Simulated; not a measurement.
A series in temperature on LiCl

Harmonic vibrational free energy, entropy and heat capacity at constant volume, per atom, from the force constants of a q mesh, imaginary modes left out; plane waves with PAW datasets, Gamma-centred k mesh. The results are calculated, by an electronic-structure code.

Structure of every row (space group R3m, No. 160):
```
LiCl
1.0
      3.3922    -1.9587     0.0086
      3.3922     1.9587     0.0086
     -2.2862     0.0000     9.4712
Li Cl
3 3
Direct
  0.83532 0.83532 0.95636
  0.61363 0.61363 0.29128
  0.05779 0.05779 0.62373
  0.69762 0.69762 0.54329
  0.14183 0.14183 0.87587
  0.91970 0.91970 0.20947
```

Settings of every row: functional PBE; dispersion none; spin none; wave cutoff 420 eV; k mesh 8x8x4; occupations fixed; smearing width 0 eV; pressure 0 GPa; phonon method linear response; q mesh 2x2x1.

Limits: coarse q mesh; image ties in doubt; phonon interpolation lacks quadrupole term; the cell comes from a prototype or a list of computed structures and needn't be the stable phase.

| row | temperature (K) | phonon entropy (kB/atom) | phonon heat capacity (kB/atom) | phonon free energy (meV/atom) |
| --- | --- | --- | --- | --- |
| 1 | 200 | 2.486 | 2.376 | 21.4 |
| 2 | 300 | 3.518 | 2.685 | -4.6 |
| 3 | 400 | 4.311 | 2.814 | -38.5 |
| 4 | 500 | 4.946 | 2.878 | -78.5 |
| 5 | 600 | 5.474 | 2.914 | -123.4 |
| 6 | 700 | 5.925 | 2.936 | -172.6 |
| 7 | 800 | 6.319 | 2.951 | -225.4 |
| 8 | 900 | 6.667 | 2.961 | -281.4 |
| 9 | 1000 | ? | ? | ? |

Question: what phonon entropy and phonon heat capacity should row 9 give?

Worked fit of phonon entropy. Entropy rises as the heat capacity times the change of ln T, so take t = ln(T / 300 K). The shown rows have t = -0.4055, 0, 0.2877, 0.5108, 0.6931, 0.8473, 0.9808, 1.0986. Least squares give phonon entropy = 3.5321 + 2.66832 × t + 0.17593 × t² kB/atom; a straight line predicts inner rows, each left out in turn, worse (root mean square 0.037 against 0.01 kB/atom). The rows lie off it by 0.007, -0.014, -0.003, 0.005, 0.008, 0.006, 0.001, -0.009 (root mean square 0.0076 kB/atom), a smooth pattern that one more power would take up: the form is only approximate. The slope at t = 0, 2.67 kB/atom, estimates the heat capacity at 300 K. The withheld row has t = 1.204, so the fit gives 3.5321 + 2.66832 × (1.204) + 0.17593 × (1.204)² = 7.000 kB/atom.

The calculation gave 6.979 kB/atom. The fit lies 0.021 kB/atom (0.47 % of the column's range) above it; its largest miss of a shown row is 0.014 kB/atom. This row lies beyond the range of the fit.

Worked fit of phonon heat capacity. At high temperature a harmonic heat capacity falls short of its limit by a term in 1/T², so take t = (100 K / T)². The shown rows have t = 0.25, 0.11111, 0.0625, 0.04, 0.02778, 0.02041, 0.01562, 0.01235. Least squares give phonon heat capacity = 2.9984 − 3.0941 × t + 2.42 × t² kB/atom; a straight line predicts inner rows, each left out in turn, worse (root mean square 0.013 against 0.00079 kB/atom). The rows lie off it by 0.000, 0.001, 0.000, -0.001, 0.000, 0.000, 0.000, 0.000. The constant, 2.9984 kB/atom, is to be held against the harmonic limit of 3 k_B an atom. The withheld row has t = 0.01, so the fit gives 2.9984 − 3.0941 × (0.01) + 2.42 × (0.01)² = 2.968 kB/atom.

The calculation gave 2.968 kB/atom. The fit meets it to the printed digit. This row lies beyond the range of the fit.

The other values of row 9: phonon free energy -340.2 meV/atom.

The PBE phonon run behind this needed 31 min of wall time on one thread of Arm Neoverse V1, with a peak memory of 1.5 GiB. Launch command: `dft run input.yaml --threads 1 --pin off --max-ram 2560MiB --backend cpu --events-out ev --progress --plain --runs-dir out`. The host was shared with other jobs. The program was a development build.
